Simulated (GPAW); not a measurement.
**CsRe in GPAW: the effect of functional**

The system is CsRe.

```
Cs Re
1.0
     0.00000    3.42230    3.42230
     3.42230    0.00000    3.42230
     3.42230    3.42230    0.00000
Cs Re
1 1
Direct
  0.25000 0.25000 0.25000
  0.50000 0.50000 0.50000
```

The cell was built by a generator and needn't be a form met in nature.

Alike in all runs:

* Program: GPAW 26.7.0
* Task: band structure
* Cutoff: 600 eV
* Basis: pw
* k mesh: 7 × 7 × 7
* Occupations: fermi-dirac, width 0.05 eV
* Spin: no spin polarisation

One run gave: pressure 2.0 GPa. Which functional did it use?
A. r2SCAN
B. RPBE
C. BLYP
D. PBEsol
E. revPBE

C.

```tsv
functional	potentials or basis	pressure (GPa)
LDA	the program's PAW data sets (release 1.2.1) made for this functional	-4.1
PBEsol	PAW data sets generated in the run's folder for this functional	-3.2
RPBE	the program's PAW data sets (release 1.2.1) made for this functional	0.2
revPBE	the program's PAW data sets (release 1.2.1) made for this functional	-0.1
BLYP	PAW data sets generated in the run's folder for this functional	2.0
r2SCAN	GPAW PAW data sets (gpaw-data 1.2.1)	-1.5
```

Caveats: the PAW data sets were made with another functional, which shifts forces and pressure a little (some runs).

Runs at the PBE level aren't shown here.

Wall-clock times with 2 atoms in the input: RPBE band structure, 1.7 min; revPBE band structure, 1.7 min; LDA band structure, 1.7 min; PBEsol band structure, 1.7 min; BLYP band structure, 1.9 min; r2SCAN band structure, 5.4 min. They ran on one thread of Arm Neoverse V2. The times give a sense of scale, and aren't a controlled comparison. The hosts were shared, so the times are rough.
